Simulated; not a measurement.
**Run, NiP**

Input file of the program:

```yaml
crystal:
  lattice:
    - [0.0, 2.57987486, 2.57987486]
    - [2.57987486, 0.0, 2.57987486]
    - [2.57987486, 2.57987486, 0.0]
  atoms:
    - { symbol: Ni, position: [0.0, 0.0, 0.0] }
    - { symbol: P, position: [0.25, 0.25, 0.25] }
  symmetry: { tolerance: 0.0003 }
kpoints:
  mp_grid: { grid: [11, 11, 11], shift: [0, 0, 0] }
  band_path:
    path:
      - [0.0, 0.0, 0.0]
      - [-0.5, -0.5, 0.0]
      - [-0.375, -0.375, 0.25]
      - [-0.375, 0.0, 0.375]
      - [0.0, 0.0, 0.0]
      - [0.0, 0.0, 0.5]
      - [-0.5, -0.25, 0.25]
      - [-0.5, -0.5, 0.0]
    npoints: 8
magnetization:
  spin_polarized: false
scf:
  occupations: { method: fermi_dirac, width: 0.0711 }
  lower_state_search: "off"
  max_iter: 200
hamiltonian:
  pseudopotentials: { kind: paw }
  xc: pbe
basis:
  ecutwfc: 420
  fft_grid_basis: typed
output:
  forces: true
  stress: true
  eigenvalues: true
  bader: true
  populations: true
  elf: true
  write_potential: true
  volumetric_format: npy
  dos:
    e_range: [-12, 8]
    de: 0.05
    projected: { site_lists: { Ni: [Ni], P: [P] } }
checkpoint:
  read: saved_state
```

The saved state is an earlier solution for the same cell, perhaps on another mesh. 

Parts of the output:

```
Pseudopotentials: kind: paw
Pseudopotential: Ni, paw, valence charge 18, recommended cutoff 420 eV (normal), Ni.paw
Pseudopotential: P, paw, valence charge 5, recommended cutoff 420 eV (normal), P.paw
Functional definition: PBE
  exchange = pbe_x(kappa = kappa, mu = beta*pi^2/3)
  correlation = pbe_c(beta = beta)
Crystal: 2 atoms, lattice volume = 34.342 Å³
Basis set: ecut = 420 eV, 645 PW (Γ), exchange–correlation on 50×50×50 points (8 copies of the dense FFT grid, shifted against one another)
Bands: 16, of which v1, the nominal top of the filled ones, is band 12 counted from 1 (11 counted from 0)
Symmetry: 24 space group operations
Space group: F-43m (ITA 216), of the structure as read, at distance tolerance 9.8e-4 Å
k-points: 56 of 1331 (time reversal used)
Initial density: read from a saved state, or passed on in memory by an earlier SCF of this step, an earlier step, the calling program or the single point that the run made first
Functional: x = pbe(κ = 0.804, μ = 0.2195), c = pbe(β = 0.0667)
Free energy (F): -6595.6415 eV
Harris-Foulkes:  -6595.6415 eV  (|F-HF|=4.25e-9)
Internal energy: -6595.6129 eV  (E = F + TS)
E sigma→0 (E₀):  -6595.6272 eV
Entropy (-TS):   -0.0285 eV (-14.265 meV/atom)
Fermi energy:    8.8494 eV
--- Per-component energies (eV) ---
  E_band       = -440.8098
  E_kinetic    = 350.8767
  E_local      = -4914.5609  (includes V_loc(G=0)·N_el)
  E_nonlocal   = 668.3542
  E_hartree    = 2077.9494
  E_xc         = -145.0125
  E_vxc        = -168.3975  (∫ρ·V_xc dr)
  E_paw        = -2199.0246  (= ΣΔE_a)
  E_vpaw       = -532.9798  (= ΣTr[D̂ρ^β])
  E_aug_tail   = 0.0005  (compensation charges beyond the density's cutoff)
  E_ewald      = -2434.1958
  E_smearing   = -0.0285  (= −TS)
--- Stress (GPa, compression-positive) ---
       -6.9867       0.0000       0.0000
        0.0000      -6.9867       0.0000
        0.0000       0.0000      -6.9867
  P = ⅓ Tr σ = -6.9867 GPa (-69.867 kbar)
--- Bader charges: 2 sites ---
  site symbol  charge [e]  shift [e]
     0     Ni      0.1893     0.0042
     1      P     -0.1893     0.0042
```

Total energies depend on the potentials used, so only differences within one code and one set of settings carry meaning.

Origin: a known structure type with other elements, at an estimated volume, so it need not be a known compound. Caveats: no spin polarisation, so a magnetic state may lie lower.

The run behind this (2 atoms in its input) took 15 s (wall time) on one thread (processor not recorded). The program was a development build.
